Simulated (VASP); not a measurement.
# CdSe: thermal conductivity by Green and Kubo

CdSe, F-43m (no. 216), 216 atoms in the cell. PBE, molecular dynamics; PAW potentials Cd, Se (PBE set).

Ensemble: NVE; Target temperature (K): 300; Forces from: machine-learned force field; Force field trained on: 24 atoms, 2x2x1 mesh.

## Input

INCAR.step1:
```
SYSTEM = CdSe
ML_LMLFF = .TRUE.       
ML_MODE  = run          
IBRION   = 0              ! ionic algorithm
ISYM     = 0            
ML_OUTBLOCK= 10           
TEBEG    = 300          
TEEND    = 300          
MDALGO   = 3            
LANGEVIN_GAMMA= 10 10        
ISIF     = 2              ! what is computed and relaxed
NSW      = 4000           ! ionic steps
POTIM    = 3.0            ! step
RANDOM_SEED= 730337 0 0    
```

INCAR.step2, as INCAR.step1 but for:
```
- ML_OUTBLOCK = 10
- MDALGO = 3
- LANGEVIN_GAMMA = 10 10
- NSW = 4000
+ ML_OUTBLOCK = 4
+ MDALGO = 1
+ ANDERSEN_PROB = 0.0
+ NSW = 60000
+ ML_LHEAT = .TRUE.
```

KPOINTS:
```
k-points
0
Gamma
  1 1 1
```

POSCAR.step1:
```
CdSe
1.0
   18.4216271916      0.0000000000      0.0000000000
    0.0000000000     18.4216271916      0.0000000000
    0.0000000000      0.0000000000     18.4216271916
Cd Se
108 108
Direct
    0.0000000000      0.0000000000      0.0000000000
    0.0000000000      0.0000000000      0.3333333333
    0.0000000000      0.0000000000      0.6666666667
    0.0000000000      0.3333333333      0.0000000000
    0.0000000000      0.3333333333      0.3333333333
    0.0000000000      0.3333333333      0.6666666667
    0.0000000000      0.6666666667      0.0000000000
    0.0000000000      0.6666666667      0.3333333333
    0.0000000000      0.6666666667      0.6666666667
    0.3333333333      0.0000000000      0.0000000000
    0.3333333333      0.0000000000      0.3333333333
    0.3333333333      0.0000000000      0.6666666667
    0.3333333333      0.3333333333      0.0000000000
    0.3333333333      0.3333333333      0.3333333333
    0.3333333333      0.3333333333      0.6666666667
    0.3333333333      0.6666666667      0.0000000000
    0.3333333333      0.6666666667      0.3333333333
    0.3333333333      0.6666666667      0.6666666667
    0.6666666667      0.0000000000      0.0000000000
    0.6666666667      0.0000000000      0.3333333333
    0.6666666667      0.0000000000      0.6666666667
    0.6666666667      0.3333333333      0.0000000000
    0.6666666667      0.3333333333      0.3333333333
    0.6666666667      0.3333333333      0.6666666667
    0.6666666667      0.6666666667      0.0000000000
    0.6666666667      0.6666666667      0.3333333333
    0.6666666667      0.6666666667      0.6666666667
    0.0000000000      0.1666666667      0.1666666667
    0.0000000000      0.1666666667      0.5000000000
    0.0000000000      0.1666666667      0.8333333333
    0.0000000000      0.5000000000      0.1666666667
    0.0000000000      0.5000000000      0.5000000000
    0.0000000000      0.5000000000      0.8333333333
    0.0000000000      0.8333333333      0.1666666667
    0.0000000000      0.8333333333      0.5000000000
    0.0000000000      0.8333333333      0.8333333333
    0.3333333333      0.1666666667      0.1666666667
    0.3333333333      0.1666666667      0.5000000000
    0.3333333333      0.1666666667      0.8333333333
    0.3333333333      0.5000000000      0.1666666667
    0.3333333333      0.5000000000      0.5000000000
    0.3333333333      0.5000000000      0.8333333333
    0.3333333333      0.8333333333      0.1666666667
    0.3333333333      0.8333333333      0.5000000000
    0.3333333333      0.8333333333      0.8333333333
    0.6666666667      0.1666666667      0.1666666667
    0.6666666667      0.1666666667      0.5000000000
    0.6666666667      0.1666666667      0.8333333333
    0.6666666667      0.5000000000      0.1666666667
    0.6666666667      0.5000000000      0.5000000000
    0.6666666667      0.5000000000      0.8333333333
    0.6666666667      0.8333333333      0.1666666667
    0.6666666667      0.8333333333      0.5000000000
    0.6666666667      0.8333333333      0.8333333333
    0.1666666667      0.0000000000      0.1666666667
    0.1666666667      0.0000000000      0.5000000000
    0.1666666667      0.0000000000      0.8333333333
    0.1666666667      0.3333333333      0.1666666667
    0.1666666667      0.3333333333      0.5000000000
    0.1666666667      0.3333333333      0.8333333333
    0.1666666667      0.6666666667      0.1666666667
    0.1666666667      0.6666666667      0.5000000000
    0.1666666667      0.6666666667      0.8333333333
    0.5000000000      0.0000000000      0.1666666667
    0.5000000000      0.0000000000      0.5000000000
    0.5000000000      0.0000000000      0.8333333333
    0.5000000000      0.3333333333      0.1666666667
    0.5000000000      0.3333333333      0.5000000000
    0.5000000000      0.3333333333      0.8333333333
[... 95 lines left out ...]
    0.2500000000      0.0833333333      0.7500000000
    0.2500000000      0.4166666667      0.0833333333
    0.2500000000      0.4166666667      0.4166666667
    0.2500000000      0.4166666667      0.7500000000
    0.2500000000      0.7500000000      0.0833333333
    0.2500000000      0.7500000000      0.4166666667
    0.2500000000      0.7500000000      0.7500000000
    0.5833333333      0.0833333333      0.0833333333
    0.5833333333      0.0833333333      0.4166666667
    0.5833333333      0.0833333333      0.7500000000
    0.5833333333      0.4166666667      0.0833333333
    0.5833333333      0.4166666667      0.4166666667
    0.5833333333      0.4166666667      0.7500000000
    0.5833333333      0.7500000000      0.0833333333
    0.5833333333      0.7500000000      0.4166666667
    0.5833333333      0.7500000000      0.7500000000
    0.9166666667      0.0833333333      0.0833333333
    0.9166666667      0.0833333333      0.4166666667
    0.9166666667      0.0833333333      0.7500000000
    0.9166666667      0.4166666667      0.0833333333
    0.9166666667      0.4166666667      0.4166666667
    0.9166666667      0.4166666667      0.7500000000
    0.9166666667      0.7500000000      0.0833333333
    0.9166666667      0.7500000000      0.4166666667
    0.9166666667      0.7500000000      0.7500000000
    0.2500000000      0.2500000000      0.2500000000
    0.2500000000      0.2500000000      0.5833333333
    0.2500000000      0.2500000000      0.9166666667
    0.2500000000      0.5833333333      0.2500000000
    0.2500000000      0.5833333333      0.5833333333
    0.2500000000      0.5833333333      0.9166666667
    0.2500000000      0.9166666667      0.2500000000
    0.2500000000      0.9166666667      0.5833333333
    0.2500000000      0.9166666667      0.9166666667
    0.5833333333      0.2500000000      0.2500000000
    0.5833333333      0.2500000000      0.5833333333
    0.5833333333      0.2500000000      0.9166666667
    0.5833333333      0.5833333333      0.2500000000
    0.5833333333      0.5833333333      0.5833333333
    0.5833333333      0.5833333333      0.9166666667
    0.5833333333      0.9166666667      0.2500000000
    0.5833333333      0.9166666667      0.5833333333
    0.5833333333      0.9166666667      0.9166666667
    0.9166666667      0.2500000000      0.2500000000
    0.9166666667      0.2500000000      0.5833333333
    0.9166666667      0.2500000000      0.9166666667
    0.9166666667      0.5833333333      0.2500000000
    0.9166666667      0.5833333333      0.5833333333
    0.9166666667      0.5833333333      0.9166666667
    0.9166666667      0.9166666667      0.2500000000
    0.9166666667      0.9166666667      0.5833333333
    0.9166666667      0.9166666667      0.9166666667
```

Commands (each step's output is kept before the next begins):
```
cat potpaw_PBE.64/Cd/POTCAR potpaw_PBE.64/Se/POTCAR > POTCAR
cp ../ML_FF ML_FF
cp INCAR.step1 INCAR
cp POSCAR.step1 POSCAR
mpirun -np 8 vasp_std > vasp.out
cp CONTCAR POSCAR
cp ../ML_FF ML_FF
cp INCAR.step2 INCAR
mpirun -np 8 vasp_std > vasp.out
```

## Result

- Thermal conductivity (W/(m K)): 0.91
- Spread over the three directions (W/(m K)): 0.23
- Mean temperature (K): 301

Running integral:

| Time (fs) | Conductivity (W/(m K)) |
|---|---|
| 0 | 0.00 |
| 1524 | 2.04 |
| 3060 | 0.97 |
| 4584 | 1.16 |
| 6120 | 0.26 |
| 7644 | 0.88 |
| 9180 | 0.85 |
| 10704 | 0.71 |
| 12240 | 0.87 |
| 13764 | 1.06 |

ML_HEAT:
```
NSTEP=         4 QXYZ= -0.11498455E+00 -0.74910615E-01  0.40985419E-01
 NSTEP=         8 QXYZ= -0.20130125E-01 -0.11057804E+00  0.45762199E-01
 NSTEP=        12 QXYZ=  0.78102563E-01 -0.12414199E+00  0.49148877E-01
 NSTEP=        16 QXYZ=  0.16037477E+00 -0.11062229E+00  0.49011721E-01
 NSTEP=        20 QXYZ=  0.21123129E+00 -0.75183103E-01  0.39042678E-01
 NSTEP=        24 QXYZ=  0.22454350E+00 -0.29384067E-01  0.16705532E-01
 NSTEP=        28 QXYZ=  0.20315711E+00  0.14965929E-01 -0.12199680E-01
 NSTEP=        32 QXYZ=  0.15782512E+00  0.48713396E-01 -0.37834265E-01
 NSTEP=        36 QXYZ=  0.99818614E-01  0.65900852E-01 -0.52953522E-01
 NSTEP=        40 QXYZ=  0.39185777E-01  0.65404694E-01 -0.54721675E-01
 NSTEP=        44 QXYZ= -0.15534204E-01  0.56401456E-01 -0.46269621E-01
 NSTEP=        48 QXYZ= -0.59994615E-01  0.49203259E-01 -0.34758472E-01
[... further steps ...]
```

Limits: the forces come from a machine-learned force field (ML_FF) trained on 24 atoms, 2x2x1 mesh in a run that isn't shown, not from a calculation at each step; one short run of one cell: the integral has hardly settled, and the value can be off by half or more.

VASP 6.6.1 took 725 s on 8 cores (Intel Xeon Platinum 8488C (Sapphire Rapids)), a shared host.
